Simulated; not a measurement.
# Si3S: before and after

Computed with DFT PBE, scalar-relativistic, plane waves, PAW. All cells share a 420 eV cutoff and Γ-centred k meshes spaced at most 0.3 Å⁻¹ (0.19 for metals, 2π included).

The start was the TiAl3 (D0_22) type (I4/mmm, No. 139), relaxed within its symmetry. A cell of 8 atoms (2 times the primitive one) was then disturbed at random, relaxed without symmetry and relaxed once more on a fine mesh. The k mesh leaves about 4 meV/atom of noise in metals. Weakly bound directions are ill-defined at this level, which has no dispersion term.

Before:

```cif
data_structure
_symmetry_space_group_name_H-M 'I4/mmm'
_symmetry_Int_Tables_number 139
_cell_length_a 3.5007
_cell_length_b 3.5007
_cell_length_c 10.8937
_cell_angle_alpha 90.000
_cell_angle_beta 90.000
_cell_angle_gamma 90.000
_cell_volume 133.50
loop_
_atom_site_label
_atom_site_type_symbol
_atom_site_symmetry_multiplicity
_atom_site_Wyckoff_symbol
_atom_site_fract_x
_atom_site_fract_y
_atom_site_fract_z
_atom_site_occupancy
Si1 Si 2 b 0.50000 0.50000 0.00000 1
Si2 Si 4 d 0.50000 0.00000 0.25000 1
S1 S 2 a 0.00000 0.00000 0.00000 1
```

After:

```
Si S
1.0
     5.61054   -1.74340    0.00000
     5.61054    1.74340    0.00000
    -2.37821    0.00000    6.94054
Si S
6 2
Direct
  0.50264 0.50264 0.34601
  0.49718 0.49718 0.83814
  0.72626 0.72626 0.98864
  0.73882 0.73882 0.51109
  0.26344 0.26344 0.25760
  0.27107 0.27107 0.78096
  0.02339 0.02339 0.15450
  0.97735 0.97735 0.62306
```

Question: Is this a distortion of the same structure or a reconstruction, and what lowers the energy?

Answer: A reconstruction, from I4/mmm (No. 139) to Cm (No. 8). Each Si has on average 4 Si contacts in place of 2.7, longer on average (2.48 → 2.54 Å); each S has on average 5 Si contacts in place of 4, longer on average (2.48 → 2.55 Å).

Question: What does it gain?

Answer: 399 meV/atom, with the volume going from 16.69 to 16.97 Å³/atom. Against the elements the energy goes from 0.54 to 0.15 eV/atom, so the compound stays hypothetical.

Cost: 4 runs of about 18 core-minutes in all, on Arm Neoverse V2 (shared hosts).